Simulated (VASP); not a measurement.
Crystal: In2SbAs.

```xyz
4
Lattice="0.0000 -3.1851 -3.1851 -3.1851 0.0000 -3.1851 3.1851 3.1851 -6.3702" Properties=species:S:1:pos:R:3 pbc="T T T"
In   -1.5925   -1.5925   -4.7776
In    1.5925    1.5925   -4.7776
Sb    0.0000    0.0000   -6.3702
As    0.0000    0.0000    0.0000
```

The cell comes from a database or a generator and needn't be the stable form of this composition.

| Quantity | Value |
| --- | --- |
| Program | VASP 6.6.1 |
| Task | relaxation of cell and atoms |
| Functional | LDA |
| Potentials or basis | VASP PAW LDA potentials, release 64 (In_d, Sb, As) |
| Cutoff | 300 eV |
| k mesh | 5 × 5 × 5 |
| Occupations | gaussian, width 0.02 eV |
| Spin | no spin polarisation |

At the start: pressure -2.5 GPa; volume 32.31 Å³/atom.

Task: Where does the relaxation end?

Result: Over 11 steps the energy falls by 39.9 meV/atom and the volume is 30.37 Å³/atom (-6.0 %); space group R3m (No. 160, to 0.05 Å).

Step by step:
| step | energy change (eV) | largest force (eV/Å) | pressure (GPa) | volume (Å³) |
| --- | --- | --- | --- | --- |
| 1 | 0.0000 | 0.8586 | -2.51 | 129.25 |
| 2 | -0.1158 | 0.6300 | 0.85 | 120.02 |
| 3 | -0.1158 | 0.6242 | 0.91 | 119.88 |
| 4 | -0.1515 | 0.2212 | 0.41 | 120.71 |
| 5 | -0.1562 | 0.2084 | 0.21 | 121.13 |
| 6 | -0.1586 | 0.1017 | -0.18 | 121.91 |
| 7 | -0.1586 | 0.1028 | -0.13 | 121.80 |
| 8 | -0.1594 | 0.0316 | -0.02 | 121.53 |
| 9 | -0.1595 | 0.0242 | 0.01 | 121.41 |
| 10 | -0.1595 | 0.0112 | 0.03 | 121.45 |
| 11 | -0.1595 | 0.0087 | 0.01 | 121.49 |

Final structure:
```xyz
4
Lattice="0.0000 -3.1236 -3.1236 -3.1236 0.0000 -3.1236 3.1093 3.1093 -6.2329" Properties=species:S:1:pos:R:3 pbc="T T T"
In   -1.6242   -1.6242   -4.6231
In    1.6133    1.6133   -4.7369
Sb   -0.0146   -0.0146   -6.2327
As   -3.1161   -3.1161   -6.2547
```

Cost: the LDA cell relaxation behind this (4 atoms in its input) took 2.6 min on one MPI rank of Intel Xeon Platinum 8259CL (Skylake/Cascade Lake). The command was `mpirun -np 1 vasp_std > vasp.out`. The host was shared with other jobs, which can slow a run.
